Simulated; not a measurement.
A crystal relaxed with r2SCAN in a PAW code has space group Cm (No. 8) and a = 14.717 Å, b = 3.695 Å, c = 9.112 Å, β = 101.0°.

| atom | site | x | y | z |
| --- | --- | --- | --- | --- |
| La | 2a | 0.1314 | 0.5000 | 0.4871 |
| La | 2a | 0.3648 | 0.0000 | 0.5050 |
| La | 2a | 0.0380 | 0.0000 | 0.8115 |
| La | 2a | 0.1922 | 0.5000 | 0.1403 |
| La | 2a | 0.3162 | 0.0000 | 0.8679 |
| Lu | 2a | 0.4729 | 0.5000 | 0.1816 |
| Xx | 2a | 0.1204 | 0.0000 | 0.2791 |
| Xx | 2a | 0.3357 | 0.5000 | 0.0420 |
| Xx | 2a | 0.2853 | 0.5000 | 0.3867 |
| Xx | 2a | 0.4641 | 0.0000 | 0.3180 |
| Xx | 2a | 0.0220 | 0.5000 | 0.6485 |
| Xx | 2a | 0.0057 | 0.5000 | 0.0055 |
| Xx | 2a | 0.1814 | 0.0000 | 0.9749 |
| Xx | 2a | 0.1957 | 0.0000 | 0.6340 |
| Xx | 2a | 0.3743 | 0.5000 | 0.7181 |

r2SCAN gives an indirect gap of 3.79 eV, from k = (0.115, -0.401, 0.339) to Y₂; the least direct gap is 4.02 eV at Y₂. With HSE06 the valence top lies at k = (0.115, -0.401, 0.339) and the conduction bottom at Y₂, 4.87 eV higher; the smallest vertical gap, at Y₂, is 5.14 eV. Meshes: r2SCAN 8×8×4, HSE06 4×4×2. r2SCAN's ε∞ is 4.2, 4.4 and 4.3 along x, y and z.

Task: Which element is Xx?
A. O
B. Se
C. Te
D. S

Result: A. Xx is O: a 15-atom cell of La5LuO9 built on the B-type structure (relaxed group Cm). Around La lie 7 O at 2.37–2.64 Å; around La lie 6 O at 2.34–2.66 Å; around La lie 7 O at 2.37–2.78 Å; around La lie 7 O at 2.37–2.83 Å; around Lu lie 6 O at 2.17–2.55 Å; around O lie 1 Lu at 2.18 Å and 4 La at 2.58–2.63 Å; around O lie 1 Lu at 2.17 Å and 3 La at 2.42–2.45 Å (further sites aren't listed).

These are computed values for a spin-unpolarised cell that may be hypothetical; none is a measurement.

Spin-orbit coupling is left out.

Where an edge lies off the special points, it is a point of the mesh or the k point where a search put PBE's edge or least direct gap, reused for the other functionals, whose own edges may lie a little apart.

Coordinates of k points refer to the reciprocal vectors of the primitive cell of the runs.

The meshes of the hybrids are coarse, so their gaps aren't converged to the digits shown.

For a response run the program warns that the ground state's bands aren't all converged, so ε∞ carries an extra error.

Timing: 7 timed runs behind this (inputs of 15 atoms) took 16 s to 4.4 min of wall time each (median 69 s), on one NVIDIA H100 GPU, with 2 threads of AMD EPYC 7R13 (Zen 3). Of these: PBE band structure, 16 s; r2SCAN single point, 18 s; r2SCAN relaxation, 57 s; PBE relaxation, 69 s; HSE06 single point, 2.3 min. The times give a sense of scale, and aren't a controlled comparison. The hosts were shared, and the program was a development build.
